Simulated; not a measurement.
All numbers below come from an electronic-structure code, DFT PBE, scalar-relativistic, plane waves, PAW. Several structures of ScAl2N3 were relaxed, and the powder pattern of one of them was computed from 10° to 70° in 2θ (λ = 1.5406 Å; lines under 1 % are left out).

Cu Kα1 powder pattern (kinematic, no thermal factors).
2θ (°) (relative intensity): 11.05 (7), 22.20 (4), 32.12 (3), 33.57 (32), 34.06 (100), 39.39 (21), 47.14 (4), 56.60 (32), 57.25 (30), 62.17 (1), 67.44 (11), 68.03 (21), 68.32 (11)

Question: Which structure gives it?
A.

```cif
data_structure
_symmetry_space_group_name_H-M 'P3m1'
_symmetry_Int_Tables_number 156
_cell_length_a 3.2157
_cell_length_b 3.2157
_cell_length_c 8.0023
_cell_angle_alpha 90.000
_cell_angle_beta 90.000
_cell_angle_gamma 120.000
_cell_volume 71.66
loop_
_atom_site_label
_atom_site_type_symbol
_atom_site_symmetry_multiplicity
_atom_site_Wyckoff_symbol
_atom_site_fract_x
_atom_site_fract_y
_atom_site_fract_z
_atom_site_occupancy
Sc1 Sc 1 b 0.33333 0.66667 0.66704 1
Al1 Al 1 a 0.00000 0.00000 0.00810 1
Al2 Al 1 c 0.66667 0.33333 0.32240 1
N1 N 1 c 0.66667 0.33333 0.08339 1
N2 N 1 b 0.33333 0.66667 0.39882 1
N3 N 1 a 0.00000 0.00000 0.77026 1
```

B.

```cif
data_structure
_symmetry_space_group_name_H-M 'Cmc2_1'
_symmetry_Int_Tables_number 36
_cell_length_a 9.8772
_cell_length_b 5.6807
_cell_length_c 5.0210
_cell_angle_alpha 90.000
_cell_angle_beta 90.000
_cell_angle_gamma 90.000
_cell_volume 281.72
loop_
_atom_site_label
_atom_site_type_symbol
_atom_site_symmetry_multiplicity
_atom_site_Wyckoff_symbol
_atom_site_fract_x
_atom_site_fract_y
_atom_site_fract_z
_atom_site_occupancy
Sc1 Sc 4 a 0.00000 0.67776 0.98090 1
Al1 Al 8 b 0.67120 0.66450 0.99733 1
N1 N 8 b 0.68092 0.65155 0.37596 1
N2 N 4 a 0.00000 0.69081 0.41250 1
```

C.

```cif
data_structure
_symmetry_space_group_name_H-M 'I4/mmm'
_symmetry_Int_Tables_number 139
_cell_length_a 3.0307
_cell_length_b 3.0307
_cell_length_c 12.5614
_cell_angle_alpha 90.000
_cell_angle_beta 90.000
_cell_angle_gamma 90.000
_cell_volume 115.38
loop_
_atom_site_label
_atom_site_type_symbol
_atom_site_symmetry_multiplicity
_atom_site_Wyckoff_symbol
_atom_site_fract_x
_atom_site_fract_y
_atom_site_fract_z
_atom_site_occupancy
Sc1 Sc 2 a 0.00000 0.00000 0.00000 1
Al1 Al 4 e 0.50000 0.50000 0.17015 1
N1 N 4 e 0.50000 0.50000 0.32643 1
N2 N 2 b 0.50000 0.50000 0.00000 1
```

D.

```cif
data_structure
_symmetry_space_group_name_H-M 'P-3m1'
_symmetry_Int_Tables_number 164
_cell_length_a 2.9964
_cell_length_b 2.9964
_cell_length_c 7.3075
_cell_angle_alpha 90.000
_cell_angle_beta 90.000
_cell_angle_gamma 120.000
_cell_volume 56.82
loop_
_atom_site_label
_atom_site_type_symbol
_atom_site_symmetry_multiplicity
_atom_site_Wyckoff_symbol
_atom_site_fract_x
_atom_site_fract_y
_atom_site_fract_z
_atom_site_occupancy
Sc1 Sc 1 a 0.00000 0.00000 0.00000 1
Al1 Al 2 d 0.66667 0.33333 0.33953 1
N1 N 2 d 0.33333 0.66667 0.18399 1
N2 N 1 b 0.00000 0.00000 0.50000 1
```

Answer: A. Its strongest line, at 2θ = 34.06°, has d = λ/(2 sin θ) = 2.630 Å and is the (1 0 1) reflection of the conventional P3m1 cell with a = 3.216 Å, c = 8.002 Å. The others have their strongest lines at 36.2° (B); 42.1° (C); 42.7° (D).

The cells needn't be stable.
